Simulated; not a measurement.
# A Te vacancy in zincblende CdTe, 63 atoms, charge 0

All numbers come from an electronic-structure code (PAW, plane waves, no spin–orbit coupling) at the single k point (¼, ¼, ¼) without its symmetry partners. The atoms were relaxed with PBEsol in a fixed cell; other functionals are single points on those atoms unless said otherwise. The valence top and gap of the host come from its small cell on a dense mesh, with the band extrema sought between the mesh points, lined up by the mean potential, PBEsol gap 0.65 eV, r²SCAN gap 1.27 eV.

Cell: a = 12.979 Å, b = 12.979 Å, c = 12.979 Å, α = 90.00°, β = 90.00°, γ = 90.00°.

Nearest atoms after relaxation, from the placed atom (for vacancies from the middle of the vacant sites): Cd at 2.05 Å, Cd at 2.05 Å, Cd at 2.06 Å, Cd at 3.52 Å.

Chemical potentials μ are those of reference phases of the elements at zero temperature by the same functional (the usual solids, diamond for C, grey Sn, and the molecules H2, N2, O2, F2, Cl2, Br2 and S8).

```csv
functional,E(defect) − E(host) − Σ nμ + q·E_VBM (eV),monopole (eV),alignment (eV),formation energy at E_F = VBM (eV),moment (μB),"wall time, shared host"
PBEsol,2.56,0.00,0.00,2.56,0.0,42 s on NVIDIA H100 (relaxation)
```

Q: Estimate the formation energy and moment that r²SCAN gives on these atoms.

A: 2.60 eV at E_F = VBM, moment 0.0 μB.

r²SCAN one-electron levels near the gap (the ten most localised at most), from the host's valence top:

```csv
level (eV),spin,filling,atoms sharing it,element of the atom with most weight
-0.21,up,1.00,40.4,spread
-0.21,up,1.00,40.4,spread
-0.21,down,1.00,40.4,spread
-0.21,down,1.00,40.4,spread
```

All elements are taken at their own reference at once; growth conditions shift these energies, within the limits that competing phases set.

One k point and a cell of this size can leave errors of several tenths of an eV in such numbers.
